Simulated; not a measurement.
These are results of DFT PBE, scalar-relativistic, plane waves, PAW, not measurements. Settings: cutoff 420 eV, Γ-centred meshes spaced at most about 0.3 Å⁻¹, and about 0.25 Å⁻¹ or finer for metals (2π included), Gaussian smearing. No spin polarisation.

All energies are static (0 K, no zero-point motion).

Two relaxed structures of Si₂P₃:

A.

```xyz
5
Lattice="-1.7271 5.4519 2.6806 1.7271 -5.4519 2.6806 1.7271 5.4519 -2.6806" Properties=species:S:1:pos:R:3 pbc="T T T"
Si    0.0000    9.0907    0.0393
Si    0.0000    1.8131    0.0393
P     0.0000    7.1579    1.2735
P     0.0000    3.7458    1.2735
P     0.0000    0.0000    1.3952
```

B.

```xyz
10
Lattice="1.7953 1.0365 17.4232 -1.7953 1.0365 17.4232 0.0000 -2.0730 17.4232" Properties=species:S:1:pos:R:3 pbc="T T T"
Si    0.0000    0.0000   37.8358
Si    0.0000    0.0000   45.8526
Si    0.0000    0.0000    6.4169
Si    0.0000    0.0000   14.4337
P     0.0000    0.0000   19.4252
P     0.0000    0.0000   27.2099
P     0.0000    0.0000   25.0596
P     0.0000    0.0000   32.8443
P     0.0000    0.0000   40.0849
P     0.0000    0.0000   12.1846
```

Task: Which is lower in energy, and by how much?

Result: B is lower, by 84 meV/atom. A has space group Imm2 (No. 44), 20.2 Å³/atom and no gap on its mesh; B has space group R-3m (No. 166), 19.5 Å³/atom and no gap. Counting P atoms around Si (those within 1.25 times the shortest such distance or 1.15 times the sum of covalent radii; a slash parts the counts of unlike sites), A has Si 4 and B has Si 4/6. B holds P–P pairs (shortest 2.15 Å); in A the shortest P–P distance is 3.41 Å. In A, Si is surrounded by 4 P at 2.26–2.29 Å; around P on a site of symmetry m lie 3 Si at 2.26–2.29 Å; around P on a site of symmetry mm2 lie 2 Si at 2.26 Å. In B, Si on its first site has 4 P at 2.25–2.30 Å; Si on its second site is surrounded by 6 P at 2.38–2.41 Å; P on its first site has 3 Si at 2.30 Å; 2 more sites not described. Origin: A, invented; B, invented, then shaken at random and relaxed again. The lowest form computed isn't among them: it has space group P-3m1 (No. 164), 24.2 Å³/atom and lies 22 meV/atom below the best shown.

Weakly bound directions are ill-defined at this level, which has no dispersion term (R-3m), and this can change margins and order among such cells. In Imm2 an odd number of electrons in the primitive cell allows no gap without spin; a larger cell or a magnetic state could open one. Cells relaxed within their symmetry can be saddle points. Some structure types and database cells were kept out of the candidates from the start, so a known form may be missing.
